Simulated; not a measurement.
# TlRh4: competing structures

The calculation used DFT PBE, scalar-relativistic, plane waves, PAW. Settings: cutoff 420 eV, Γ-centred meshes spaced at most about 0.3 Å⁻¹, and about 0.25 Å⁻¹ or finer for metals (2π included), Gaussian smearing. Spin is collinear in cells that carry moments; the others ran without spin or lost their moments.

Formation energies are uncorrected and refer to the elements' standard structures at the same level.

These are static total energies at zero pressure. Larger cells and other orderings weren't all tried, so the list isn't exhaustive. Spin–orbit coupling, which can matter for Tl, is left out. Another magnetic order may lie lower.

Invented guesses were relaxed alike, and ends that match in structure, energy and magnetic state were merged. ΔE counts from the first row. Coordination counts all near atoms (those within 1.25 times the shortest distance at each site; a plus sign parts nearer from farther groups; a slash parts the counts of unlike sites). The ends were matched against large subsets of the Crystallography Open Database and the Materials Project, so a missing match doesn't prove that a structure is unreported.

```tsv
#	reached from	type and space group	atoms	Å³/atom	coordination	ΔE (meV/atom)	gap on mesh (eV)	moments	in databases
1	Co4H type (P-3m1)	P-3m1 (No. 164)	5	16.0	Tl 12, Rh 12	0	0.00	parallel, 0.3 μB	no match
2	random cell	Pm-3m (No. 221)	5	21.1	Tl 12+8, Rh 2/6	828	0.00	none	no match
3	GeF4 type (I-43m), changed on relaxing	Im-3m (No. 229)	5	20.9	Tl 8, Rh 2+6	1063	0.00	parallel, 0.7 μB	no match
4	random cell	Pm-3m (No. 221)	5	23.6	Tl 6, Rh 2/12+8	1707	0.00	parallel, 1.0 μB	no match
```

The lowest: Space group P-3m1 (No. 164), trigonal, a = 2.900 Å, c = 10.955 Å. Around Tl lie 6 Rh at 2.89 Å and 6 Tl at 2.90 Å; around Rh on its first site lie 3 Rh at 2.67 Å, 3 Tl at 2.89 Å and 6 Rh at 2.90 Å; Rh on its second site has 6 Rh at 2.67 Å and 6 Rh at 2.90 Å. Its energy over the elements is +0.32 eV/atom. A positive value: parting into the elements would lower its energy. An observed structure of this formula, if there is one, may be missing.

```cif
data_structure
_symmetry_space_group_name_H-M 'P-3m1'
_symmetry_Int_Tables_number 164
_cell_length_a 2.8999
_cell_length_b 2.8999
_cell_length_c 10.9546
_cell_angle_alpha 90.000
_cell_angle_beta 90.000
_cell_angle_gamma 120.000
_cell_volume 79.78
loop_
_atom_site_label
_atom_site_type_symbol
_atom_site_symmetry_multiplicity
_atom_site_Wyckoff_symbol
_atom_site_fract_x
_atom_site_fract_y
_atom_site_fract_z
_atom_site_occupancy
Tl1 Tl 1 a 0.00000 0.00000 0.00000 1
Rh1 Rh 2 d 0.33333 0.66667 0.78447 1
Rh2 Rh 2 d 0.33333 0.66667 0.40495 1
```

The second: Space group Pm-3m (No. 221), cubic, a = 4.727 Å. Tl is surrounded by 12 Rh at 3.34 Å; around Rh on a site of symmetry 4/mmm lie 2 Rh at 2.36 Å, 4 Tl at 3.34 Å and 8 Rh at 3.34 Å; Rh on a site of symmetry m-3m is surrounded by 6 Rh at 2.36 Å. Counting all near atoms, the first has Tl 12, Rh 12 and the second has Tl 12+8, Rh 2/6. Cells relaxed within their symmetry can be saddle points.

```
Tl Rh
1.0
     4.72739    0.00000    0.00000
     0.00000    4.72739    0.00000
     0.00000    0.00000    4.72739
Tl Rh
1 4
Direct
  0.00000 0.00000 0.00000
  0.00000 0.50000 0.50000
  0.50000 0.00000 0.50000
  0.50000 0.50000 0.00000
  0.50000 0.50000 0.50000
```

Some structure types and database cells were kept out of the candidates from the start, so a known form may be missing.
